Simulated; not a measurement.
## Core-level photoemission in K2Se

Cell: a COD entry, ions relaxed with PBE at fixed cell, repeated to a supercell; a hole's nearest image is 7.7 Å away.

Space group Fm-3m (No. 225); a = 7.6760 Å.

```csv
site,Wyckoff,site symmetry,x,y,z
K1,8c,-43m,0.2500,0.2500,0.2500
Se9,4a,m-3m,0.0000,0.0000,0.0000
```

One atom of each set is listed.

Method: Kohn–Sham DFT, PBE, plane waves and PAW, scalar-relativistic, 420 eV cutoff, Γ-centred 3×3×3 k-points, fixed occupations.

Each value is a total-energy difference between the cell with one core hole and the ground state (ΔSCF), counted from the top of the valence band. The valence electrons get no spin in the cell with the hole, so they can't polarise against the unpaired core electron; that puts absolute values high, by some tenths of an eV and in some cases by about 1 eV. The periodic images are corrected with the calculated ε∞ = 3.30.

(1) Give the K 2p, Se 3d lines of each distinct site.

The program doubts some values: the potential far from the hole hasn't levelled off; the cell is too small to check the potential alignment. Absolute PBE values can be off by an eV or more. Multiplets, satellites and widths aren't calculated.

Hardware: 1 thread of Intel Xeon Platinum 8488C (Sapphire Rapids) (x86_64; 16 cores open to the job, memory cap 2.5 GiB, no GPU), a shared host with a load of 0.3 a core. Wall time 37 s, CPU time 35 s, peak memory 0.79 GiB.

Results:

(1) 

| line | atom | first shell | E_B (eV) | j = l + ½ / j = l − ½ (eV) |
| --- | --- | --- | --- | --- |
| K 2p | 1 | 4 Se at 3.32 Å | 292.0 | 291.0 / 293.8 |
| Se 3d | 9 | 8 K at 3.32 Å | 51.9 | 51.6 / 52.4 |

For p, d and f shells E_B is the weighted mean of the two lines, whose splitting comes from the free atom's Dirac orbitals.
